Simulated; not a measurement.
Input

```yaml
crystal:
  lattice:
    - [0.0, 3.1863885308, 3.1863885308]
    - [3.1863885308, 0.0, 3.1863885308]
    - [3.1863885308, 3.1863885308, 0.0]
  atoms:
    - { symbol: K, position: [0.0, 0.0, 0.0] }
hamiltonian:
  xc: lda
  pseudopotentials:
    kind: paw
    paw:
      K: "pseudopotentials/K.paw"
basis:
  ecutwfc: 420
  fft_grid_basis: typed
kpoints:
  mp_grid: { grid: [14, 14, 14], shift: [0, 0, 0] }
magnetization:
  spin_polarized: false
scf:
  occupations: { method: fermi_dirac, width: 0.1 }
output:
  write_density: true
  write_potential: true
  elf: true
  volumetric_format: npy
```

and its output:

```
Warning: the record states the generating functional pbe (its physics header spells it `PBE`), which answers neither for hamiltonian.xc's functional nor for the lda family's — results may be inconsistent (PPs are generated against a specific XC)
Engine: dft, aarch64-unknown-linux-gnu
Pseudopotentials: kind: paw
Pseudopotential: K, paw, valence charge 9, recommended cutoff 420 eV (normal) 
Functional definition: SPW92
  exchange = slater_x
  correlation = pw_c
Crystal: 1 atoms, lattice volume = 64.703 Å³
Basis set: ecut = 420 eV, 1243 PW (Γ)
Bands: 9, of which v1, the nominal top of the filled ones, is band 5 counted from 1 (4 counted from 0)
Symmetry: 48 space group operations
Space group: Fm-3m (ITA 225), of the structure as read, at distance tolerance 4.0e-5 Å
k-points: 104 of 2744
Non-local potential: K, projectors of the file, l = 0: 3, l = 1: 2, l = 2: 2
PAW form: soft (Blöchl's): semilocal exchange-correlation on the pseudo side does not see the compensation charge
PAW frozen core: K, regenerated for the run's functional, and the local potential with it (the file was generated under x = pbe(κ = 0.804, μ = 0.2195149727645171), c = pbe(β = 0.06672455060314922))
PAW one-centre angular grid: K, 110 points (default); XC on 64 Gauss nodes
Initial density: superposition of atomic densities (neutral atoms: chi_scale 0, normalization atom), corrected by the library's trained network
Initial wavefunctions: pseudopotential atomic-orbital guess
Functional: x = slater, c = lda
SCF iter   1: F=—  HF=-1496.264149 eV  |F-HF|=—  |Δ(HF+E_count)|=         —  Δρ=3.40e-3  dr2=2.42e-3  ethr=1.77e-3  ⟨swp⟩=5.0  Hψ=6790  notcnv=0
SCF iter   2: F=—  HF=-1496.263568 eV  |F-HF|=—  |Δ(HF+E_count)|=   5.82e-4  Δρ=1.86e-3  dr2=7.52e-4  ethr=2.69e-5  ⟨swp⟩=1.2  Hψ=1835  notcnv=0
SCF iter   3: F=—  HF=-1496.263609 eV  |F-HF|=—  |Δ(HF+E_count)|=   4.18e-5  Δρ=3.09e-4  dr2=6.06e-5  ethr=8.36e-6  ⟨swp⟩=1.0  Hψ=936  notcnv=0
SCF iter   4: F=—  HF=-1496.263590 eV  |F-HF|=—  |Δ(HF+E_count)|=   1.92e-5  Δρ=8.87e-5  dr2=3.29e-6  ethr=6.74e-7  ⟨swp⟩=2.3  Hψ=1381  notcnv=0
SCF iter   5: F=—  HF=-1496.263592 eV  |F-HF|=—  |Δ(HF+E_count)|=   1.43e-6  Δρ=3.28e-5  dr2=5.53e-7  ethr=3.65e-8  ⟨swp⟩=2.0  Hψ=1413  notcnv=0
SCF iter   6: F=-1496.263591 eV  HF=-1496.263591 eV  |F-HF|=1.59e-8  |Δ(HF+E_count)|=   2.67e-7  Δρ=5.75e-6  dr2=1.77e-8  ethr=1.11e-9  ⟨swp⟩=3.0  Hψ=4135  notcnv=0
SCF 1 converged in 6 iterations: F = -1496.263591 eV  dr2 = 1.77e-8
SCF converged after 6 iterations
Free energy (F): -1496.263591 eV
Harris-Foulkes:  -1496.263591 eV  (|F-HF|=1.59e-8)
Internal energy: -1496.239828 eV  (E = F + TS)
E sigma→0 (E₀):  -1496.251710 eV
Entropy (-TS):   -0.023764 eV (-23.764 meV/atom)
Fermi energy:    2.111030 eV
--- Per-component energies (eV) ---
  E_band       = -138.254712
  E_kinetic    = 251.921618
  E_local      = -727.068755  (includes V_loc(G=0)·N_el)
  E_nonlocal   = 15.790140
  E_hartree    = 256.615061
  E_xc         = -131.444498
  E_vxc        = -161.527588  (∫ρ·V_xc dr)
  E_paw        = -742.740944  (= ΣΔE_a)
  E_vpaw       = -30.596636  (= ΣTr[D̂ρ^β])
  E_aug_tail   = -0.000003  (compensation charges beyond the density's cutoff)
  E_ewald      = -419.569947
  E_core_change = 0.257500  (= ΣΔE_core)
  E_smearing   = -0.023764  (= −TS)
  E_closure    = -0.000000  (closes the sum)
  Σ components = -1496.263591   (vs F -1496.263591, Δ=0.00e0)
--- Band table (eV; the first three rows and the last of 104) ---
  k-point 0: bands = ["-29.6817", "-13.3120", "-13.3120", "-13.3120", "-0.2449", "6.3118", "6.3118", "6.3118", "7.6127"]
  k-point 1: bands = ["-29.6813", "-13.3175", "-13.3127", "-13.3127", "-0.1777", "6.1470", "6.3401", "6.3401", "7.5566"]
  k-point 2: bands = ["-29.6803", "-13.3328", "-13.3147", "-13.3147", "0.0212", "5.7331", "6.4011", "6.4011", "7.4499"]
  k-point 103: bands = ["-29.6720", "-13.3898", "-13.3758", "-13.3523", "3.4936", "3.8515", "3.9963", "5.3865", "8.2109"]
```

Time and hardware: the run behind this needed 2.1 s of wall time on 2 threads of Arm Neoverse V1. The host was shared with other jobs. The program was a development build.
